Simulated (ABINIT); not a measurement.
# AlIn (P1) in ABINIT: single point with LDA

Aim: the single point of AlIn with LDA.

Program: ABINIT 10.8.3 (patched build). These are calculated values, not measurements. Logs are shortened: lines on timing, memory, paths and dates and some standing lists are left out, and cuts for length are marked. The log counts tension as positive stress, the text compression.

**1. The cell of the first run**

The typed cell holds 2 atoms: a = 3.054 Å, b = 3.054 Å, c = 5.828 Å, α = 90.00°, β = 90.00°, γ = 120.00°.

The cell was built by a generator and needn't be a form met in nature.

**2. Single point, LDA (atoms moved at random)**

run.abi reads:

```
pp_dirpath "./"
pseudos "Al.LDA_PW-JTH.xml, In.LDA_PW-JTH_sp.xml"

acell 5.771469249 5.7714835202 11.0133616488
rprim
     1.0000000000     0.0000000000     0.0000000000
    -0.5000004008     0.8660251724     0.0000000000
     0.0000000000     0.0000000000     1.0000000000
ntypat 2
znucl 13 49
natom 2
typat 1 2
xcart
     0.0142901019     0.0295896401     0.1875355222
     0.0169159898     0.0987154377     5.6397662866
chkprim 0
chksymtnons 0
tolsym 1.0e-6

ecut 299.325249 eV
pawecutdg 22.0

kptopt 1
ngkpt 8 8 4
nshiftk 1
shiftk 0.0 0.0 0.0

ixc 7

nband 7
occopt 3
tsmear 0.05 eV

nstep 100
tolvrs 1.0e-9

iomode 3
prtwf 0
prteig 0
prtebands 0
prtden 1
prtvha 1
prtvclmb 1
prtpot 1
```

Potentials or basis: JTH PAW LDA v2.0 sp.

Command:

```sh
$ abinit run.abi > log 2>&1
```

run.abo:

```text
.Version 10.8.3 of ABINIT
 Symmetries : space group P1 (#  1); Bravais aP (primitive triclinic)
================================================================================
 Values of the parameters that define the memory need of the present run
     intxc =       0    ionmov =       0      iscf =      17    lmnmax =      13
     lnmax =       5     mgfft =      36  mpssoang =       3    mqgrid =    3001
     natom =       2  nloc_mem =       2    nspden =       1   nspinor =       1
    nsppol =       1      nsym =       1    n1xccc =       1    ntypat =       2
    occopt =       3   xclevel =       1
       mpw =         574          nfft =       11664          nkpt =         132
 PAW method is used; the additional fine FFT grid is defined by:
   mgfftf=        48    nfftf =     34992
================================================================================
================================================================================

--------------------------------------------------------------------------------
------------- Echo of variables that govern the present computation ------------
--------------------------------------------------------------------------------
 -outvars: echo values of preprocessed input variables --------
            acell      5.7714692490E+00  5.7714835202E+00  1.1013361649E+01 Bohr
              amu      2.69815390E+01  1.14820000E+02
          chkprim           0
      chksymtnons           0
             ecut      1.10000000E+01 Hartree
                       outvar_i_n : Printing only first  50 k-points.
              ixc           7
                       outvar_i_n : Printing only first  50 k-points.
         kptrlatt        8    0    0      0    8    0      0    0    4
          kptrlen      4.40534466E+01
            natom           2
            nband           7
            ngfft          18      18      36
          ngfftdg          27      27      48
             nkpt         132
            nstep         100
             nsym           1
           ntypat           2
                       prtocc : prtvol=0, do not print more k-points.
           occopt           3
        pawecutdg      2.20000000E+01 Hartree
        prtebands           0
           prteig           0
           prtpot           1
         prtvclmb           1
           prtvha           1
            prtwf           0
            rprim      1.0000000000E+00  0.0000000000E+00  0.0000000000E+00
                      -5.0000040080E-01  8.6602517240E-01  0.0000000000E+00
                       0.0000000000E+00  0.0000000000E+00  1.0000000000E+00
          spgroup           1
           tolsym      1.00000000E-06
           tolvrs      1.00000000E-09
           tsmear      1.83746611E-03 Hartree
            typat      1  2
           useylm           1
                       outvars : Printing only first  50 k-points.
           xangst      7.5619962618E-03  1.5658163209E-02  9.9239524516E-02
                       8.9515562960E-03  5.2237959960E-02  2.9844357917E+00
            xcart      1.4290101900E-02  2.9589640100E-02  1.8753552220E-01
                       1.6915989800E-02  9.8715437700E-02  5.6397662866E+00
             xred      5.4359999997E-03  5.9200000075E-03  1.7028000004E-02
                       1.2806000007E-02  1.9749999998E-02  5.1208400000E-01
            znucl       13.00000   49.00000

================================================================================

 chkinp: Checking input parameters for consistency.

================================================================================
== DATASET  1 ==================================================================

--- !DatasetInfo
iteration_state: {dtset: 1, }
dimensions: {natom: 2, nkpt: 132, mband: 7, nsppol: 1, nspinor: 1, nspden: 1, mpw: 574, }
cutoff_energies: {ecut:  11.0, pawecutdg:  22.0, }
electrons: {nelect:   6.00000000E+00, charge:   0.00000000E+00, occopt:   3.00000000E+00, tsmear:   1.83746611E-03, }
meta: {optdriver: 0, ionmov: 0, optcell: 0, iscf: 17, paral_kgb: 0, }
...

 Exchange-correlation functional for the present dataset will be:
  LDA: Perdew-Wang 92 LSD fit to Ceperley-Alder data - ixc=7
  J.P.Perdew and Y.Wang, PRB 45, 13244 (1992)

 Real(R)+Recip(G) space primitive vectors, cartesian coordinates (Bohr,Bohr^-1):
 R(1)=  5.7714692  0.0000000  0.0000000  G(1)=  0.1732661  0.1000353  0.0000000
 R(2)= -2.8857441  4.9982500  0.0000000  G(2)=  0.0000000  0.2000700  0.0000000
 R(3)=  0.0000000  0.0000000 11.0133616  G(3)=  0.0000000  0.0000000  0.0907988
 Unit cell volume ucvol=  3.1770516E+02 bohr^3
 Angles (23,13,12)=  9.00000000E+01  9.00000000E+01  1.20000027E+02 degrees

 Coarse grid specifications (used for wave-functions):

 getcut: wavevector=  0.0000  0.0000  0.0000  ngfft=  18  18  36
         ecut(hartree)=     11.000   => boxcut(ratio)=   2.09322

 Fine grid specifications (used for densities):

 getcut: wavevector=  0.0000  0.0000  0.0000  ngfft=  27  27  48
         ecut(hartree)=     22.000   => boxcut(ratio)=   2.06417

--- Pseudopotential description ------------------------------------------------
- pspini: atom type   1  psp file is ./Al.LDA_PW-JTH.xml
 Pseudopotential format is: paw10
 basis_size (lnmax)=  4 (lmn_size=  8), orbitals=   0   0   1   1
 Spheres core radius: rc_sph= 1.90363307
 Shapefunction is SIN type: shapef(r)=[sin(pi*r/rshp)/(pi*r/rshp)]**2
 Radius for shape functions =  1.60786206
 Compensation charge density is not taken into account in XC energy/potential

- pspini: atom type   2  psp file is ./In.LDA_PW-JTH_sp.xml
 Pseudopotential format is: paw10
 basis_size (lnmax)=  5 (lmn_size= 13), orbitals=   0   0   1   1   2
 Spheres core radius: rc_sph= 2.90115454
 Shapefunction is SIN type: shapef(r)=[sin(pi*r/rshp)/(pi*r/rshp)]**2
 Radius for shape functions =  2.20905649
 Compensation charge density is not taken into account in XC energy/potential

   1.34640810E+02                                ecore*ucvol(ha*bohr**3)
--------------------------------------------------------------------------------

================================================================================

--- !BeginCycle
iteration_state: {dtset: 1, }
solver: {iscf: 17, nstep: 100, nline: 4, wfoptalg: 10, }
tolerances: {tolvrs: 1.00E-09, }
...

     iter   Etot(hartree)      deltaE(h)  residm     nres2
 ETOT  1  -4.2342746539620    -4.234E+00 7.319E-02 1.405E-01
 ETOT  2  -4.2472333386168    -1.296E-02 7.829E-03 1.995E-02
 ETOT  3  -4.2469848757660     2.485E-04 7.916E-04 7.317E-04
 ETOT  4  -4.2469726130207     1.226E-05 2.946E-04 3.280E-05
 ETOT  5  -4.2469723819073     2.311E-07 1.569E-04 7.595E-07
 ETOT  6  -4.2469723672157     1.469E-08 8.845E-05 7.130E-08
 ETOT  7  -4.2469723675274    -3.117E-10 5.643E-05 2.805E-09
 ETOT  8  -4.2469723674384     8.893E-11 5.862E-05 2.057E-10

 At SCF step    8       nres2   =  2.06E-10 < tolvrs=  1.00E-09 =>converged.

 Cartesian components of stress tensor (hartree/bohr^3)
  sigma(1 1)=  1.07065173E-04  sigma(3 2)= -5.18636843E-07
  sigma(2 2)=  1.07238411E-04  sigma(3 1)= -1.64601569E-08
  sigma(3 3)=  9.70393730E-05  sigma(2 1)=  1.59264638E-08

--- !ResultsGS
iteration_state: {dtset: 1, }
comment   : Summary of ground state results
lattice_vectors:
- [  5.7714692,   0.0000000,   0.0000000, ]
- [ -2.8857441,   4.9982500,   0.0000000, ]
- [  0.0000000,   0.0000000,  11.0133616, ]
lattice_lengths: [   5.77147,    5.77148,   11.01336, ]
lattice_angles: [ 90.000,  90.000, 120.000, ] # degrees, (23, 13, 12)
lattice_volume:   3.1770516E+02
convergence: {deltae:  8.893E-11, res2:  2.057E-10, residm:  5.862E-05, diffor: null, }
etotal    :  -4.24697237E+00
entropy   :   0.00000000E+00
fermie    :   1.09816284E-01
cartesian_stress_tensor: # hartree/bohr^3
- [  1.07065173E-04,   1.59264638E-08,  -1.64601569E-08, ]
- [  1.59264638E-08,   1.07238411E-04,  -5.18636843E-07, ]
- [ -1.64601569E-08,  -5.18636843E-07,   9.70393730E-05, ]
pressure_GPa:  -3.0533E+00
xred      :
- [  5.4360E-03,   5.9200E-03,   1.7028E-02, Al]
- [  1.2806E-02,   1.9750E-02,   5.1208E-01, In]
cartesian_forces: # hartree/bohr
- [  3.69928968E-07,   1.51126457E-05,  -2.45351697E-03, ]
- [ -3.69928968E-07,  -1.51126457E-05,   2.45351697E-03, ]
force_length_stats: {min:   2.45356354E-03, max:   2.45356354E-03, mean:   2.45356354E-03, }
...

 Integrated electronic density in atomic spheres:
 ------------------------------------------------
 Atom  Sphere_radius  Integrated_density
    1        1.90363          0.70342218
    2        2.90115          2.18190757

================================================================================

 ----iterations are completed or convergence reached----

 Mean square residual over all n,k,spin=   15.046E-08; max=  58.622E-06
 reduced coordinates (array xred) for    2 atoms
       0.005436000000      0.005920000007      0.017028000004
       0.012806000007      0.019749999998      0.512084000003
 rms dE/dt=  1.5601E-02; max dE/dt=  2.7109E-02; dE/dt below (all hartree)
    1      -0.000000874774     -0.000072297973      0.027108818187
    2       0.000003395293      0.000076640550     -0.026934121117

 cartesian coordinates (angstrom) at end:
    1      0.00756199626183     0.01565816320912     0.09923952451571
    2      0.00895155629595     0.05223795995972     2.98443579166308

 cartesian forces (hartree/bohr) at end:
    1      0.00000036992897     0.00001511264574    -0.00245351696546
    2     -0.00000036992897    -0.00001511264574     0.00245351696546
 frms,max,avg= 1.4165656E-03 2.4535170E-03  -2.184E-07 -5.605E-07 -7.931E-06 h/b

 cartesian forces (eV/Angstrom) at end:
    1      0.00001902251239     0.00077712348935    -0.12616491503777
    2     -0.00001902251239    -0.00077712348935     0.12616491503777
 frms,max,avg= 7.2842730E-02 1.2616492E-01  -1.123E-05 -2.882E-05 -4.078E-04 e/A
 length scales=  5.771469249000  5.771483520200 11.013361648800 bohr
              =  3.054129997926  3.054137549920  5.828019996024 angstroms
 Fermi (or HOMO) energy (hartree) =   0.10982   Average Vxc (hartree)=  -0.35416
 Eigenvalues (hartree) for nkpt= 132  k points:
 kpt#   1, nband=  7, wtk=  0.00391, kpt=  0.0000  0.0000  0.0000 (reduced coord)
  -0.24607   -0.09975   -0.03531    0.38666    0.44184    0.47616    0.47619
      occupation numbers for kpt#   1
   2.00000    2.00000    2.00000    0.00000    0.00000    0.00000    0.00000
 prteigrs : prtvol=0 or 1, do not print more k-points.

--- !EnergyTerms
iteration_state     : {dtset: 1, }
comment             : Components of total free energy in Hartree
kinetic             :  1.45980644379375E+00
hartree             :  3.38184619059587E-02
xc                  : -4.85348285780671E+00
Ewald energy        : -4.75220449227066E+00
psp_core            :  4.23791707373637E-01
local_psp           : -9.84113304219429E-02
PAW spherical_terms :  3.54046137555791E+00
internal            : -4.24622069186805E+00
'-kT*entropy'       : -7.54915380368509E-04
total_energy        : -4.24697560724842E+00
total_energy_eV     : -1.15566093626096E+02
...

--- !EnergyTermsDC
iteration_state     : {dtset: 1, }
comment             : '"Double-counting" decomposition of free energy'
band_energy         : -1.92229649729581E-01
Ewald energy        : -4.75220449227066E+00
psp_core            :  4.23791707373637E-01
xc_dc               : -2.41646344928511E+00
PAW spherical_terms :  2.69088843185366E+00
internal            : -4.24621745205805E+00
'-kT*entropy'       : -7.54915380368509E-04
total_energy_dc     : -4.24697236743842E+00
total_energy_dc_eV  : -1.15566005466375E+02
...

--- !EnergyTermsWithPAWCore
iteration_state     : {dtset: 1, }
comment             : 'Components of total free energy, including PAW core contributions'
Total energy        : -6.11846542942739E+03
Total energy DC     : -6.11846542618758E+03
Total energy (eV)   : -1.66491926032831E+05
Total energy DC (eV): -1.66491925944671E+05
...

 Cartesian components of stress tensor (hartree/bohr^3)
  sigma(1 1)=  1.07065173E-04  sigma(3 2)= -5.18636843E-07
  sigma(2 2)=  1.07238411E-04  sigma(3 1)= -1.64601569E-08
  sigma(3 3)=  9.70393730E-05  sigma(2 1)=  1.59264638E-08

-Cartesian components of stress tensor (GPa)         [Pressure= -3.0533E+00 GPa]
- sigma(1 1)=  3.14996614E+00  sigma(3 2)= -1.52588227E-02
- sigma(2 2)=  3.15506297E+00  sigma(3 1)= -4.84274536E-04
- sigma(3 3)=  2.85499692E+00  sigma(2 1)=  4.68572741E-04

== END DATASET(S) ==============================================================
================================================================================

 -outvars: echo values of variables after computation  --------
            acell      5.7714692490E+00  5.7714835202E+00  1.1013361649E+01 Bohr
           etotal     -4.2469723674E+00
            fcart      3.6992896847E-07  1.5112645737E-05 -2.4535169655E-03
                      -3.6992896847E-07 -1.5112645737E-05  2.4535169655E-03
            rprim      1.0000000000E+00  0.0000000000E+00  0.0000000000E+00
                      -5.0000040080E-01  8.6602517240E-01  0.0000000000E+00
                       0.0000000000E+00  0.0000000000E+00  1.0000000000E+00
           strten      1.0706517282E-04  1.0723841078E-04  9.7039373042E-05
                      -5.1863684343E-07 -1.6460156919E-08  1.5926463766E-08
           xangst      7.5619962618E-03  1.5658163209E-02  9.9239524516E-02
                       8.9515562960E-03  5.2237959960E-02  2.9844357917E+00
             xred      5.4359999997E-03  5.9200000075E-03  1.7028000004E-02
                       1.2806000007E-02  1.9749999998E-02  5.1208400000E-01
 Calculation completed.
```

It took 16 s on 1 thread of Intel Xeon Platinum 8375C at 2.90GHz (Ice Lake), shared host; peak memory 0.09 GiB.

What came out:

| Quantity | Value |
| --- | --- |
| Free energy | -115.5660 eV |
| Pressure | -3.1 GPa |
| Largest force | 0.126 eV/Å |
| Band gap on the k mesh | none (metal or under the smearing width) |

Forces on the atoms (eV/Å):
```
Al   0.000  0.001 -0.126
In   0.000 -0.001  0.126
```

Caveat: the cutoff is short for stress, so the pressure is rough; this set keeps more shells in the core, which shifts pressures and gaps; the atomic spheres overlap.
